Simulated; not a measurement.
# ZrMn$_{6}$SnGe$_{5}$: reading a single point

```yaml
crystal:
  lattice:
    - [2.51352, 4.34692, -0.02877]
    - [-2.45336, 4.31219, -0.02117]
    - [-0.01197, -0.04544, 7.91195]
  atoms:
    - { symbol: Mn, position: [0.47918, 0.50205, 0.24358] }
    - { symbol: Mn, position: [0.49027, 0.00269, 0.25666] }
    - { symbol: Mn, position: [0.00027, 0.50553, 0.26375] }
    - { symbol: Mn, position: [0.01241, 0.49967, 0.74801] }
    - { symbol: Mn, position: [0.46150, 0.02760, 0.74602] }
    - { symbol: Mn, position: [0.47601, 0.50367, 0.74229] }
    - { symbol: Sn, position: [0.33559, 0.35572, 0.50184] }
    - { symbol: Ge, position: [0.66738, 0.67659, 0.49833] }
    - { symbol: Zr, position: [0.01970, 0.98423, 0.51434] }
    - { symbol: Ge, position: [0.99834, 0.00315, 0.16946] }
    - { symbol: Ge, position: [0.02044, 0.00757, 0.84360] }
    - { symbol: Ge, position: [0.33790, 0.33898, 0.00093] }
    - { symbol: Ge, position: [0.62629, 0.68213, 0.99409] }
```

Level: PBE, no spin polarisation; 420 eV; 4×4×3 (shifted by 0, 0.5, 0.5 steps) mesh; fermi-dirac occupations (width 0.1 eV); the program, fixed geometry.

Stress: The pressure is 22.1 GPa (compression positive), so with the atoms held at these fractions the cell would first expand; the forces are large, so a full relaxation may end otherwise. The principal stresses 15.9, 19.7, 30.8 GPa differ, so its shape would change too.
Contacts: Mn–Sn at 2.26 Å: least valence density 0.61 e/Å³ and ELF 0.26 there. Mn–Mn at 2.29 Å: least valence density 0.55 e/Å³ and ELF 0.31 there. Mn–Ge at 2.32 Å: least valence density 0.52 e/Å³ and ELF 0.39 there. These are pseudo-fields; inside the PAW spheres they differ from the all-electron ones.
Formation energy: 0.15 eV an atom against the elements' usual phases (free molecules for gases, crystals otherwise, with no correction for O₂ or N₂), so at this geometry it isn't bound against them. Relaxing would lower it.
Forces: The largest is on Mn6: 4.36 eV/Å, components (0.65, 3.20, 2.89). It makes 163° with the line to a nearest neighbour, Sn7 at 2.26 Å, pointing away from it.
Electronic structure: It is a metal, with about 21 states/eV a cell as the mean within 0.25 eV of the Fermi level, mostly Mn d (88 %).

Origin: a cell with a point defect, so it need not be a known compound. Caveats: no spin polarisation, so a magnetic state may lie lower; the k mesh is coarse if the cell is a metal; atoms or cell far from equilibrium.

Run time, from a saved density: 83 s on 2 threads of Arm Neoverse N1, on a shared host, peak memory 0.8 GiB. The time holds forces, stress, DOS, ELF.
